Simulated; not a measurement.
**Is this InP structure stable?**

It was reached by relaxing an invented guess, and it needn't be the stable form of this composition.

Computed with an electronic-structure code, DFT PBE, scalar-relativistic, plane waves, PAW. Settings of the last relaxation (8-atom cell): 420 eV, 6×6×8 k points, Gaussian smearing of 0.02 eV, no spin polarisation.

```
In P
1.0
     7.27733    0.00000    0.00000
     0.00000    7.27733    0.00000
     0.00000    0.00000    4.21543
In P
4 4
Cartesian
  4.9348 4.9348 0.0000
  5.9812 1.2962 2.1077
  2.3425 2.3425 0.0000
  1.2962 5.9812 2.1077
  5.9636 5.9636 2.1077
  4.9524 2.3250 0.0000
  1.3137 1.3137 2.1077
  2.3250 4.9524 0.0000
```

Formation energies are uncorrected and refer to the elements' standard structures at the same level. The references include black phosphorus.

Task: These tests were run: energy against the elements; phonons on a 1×1×2 q mesh. What do they show?

Result:

```tsv
test	result
energy against the elements	−0.186 eV/atom
phonons on a 1×1×2 q mesh	no imaginary mode on the mesh
```

It fails none of these tests. Other phases of the system weren't compared here, so this isn't yet thermodynamic stability.

The reference form of P is held partly by dispersion forces, which this level lacks. The run for the phonons used a 6×6×8 k mesh.

Wall-clock times, where recorded: PBE single point (8 atoms), 1.5 s; PBE cell relaxation (8 atoms), 9.3 s; PBE phonon run, 5.1 min. They ran on 4 threads of Intel Xeon 6975P-C (Granite Rapids). The times give a sense of scale, and aren't a controlled comparison. The hosts were shared, and the program was a development build.
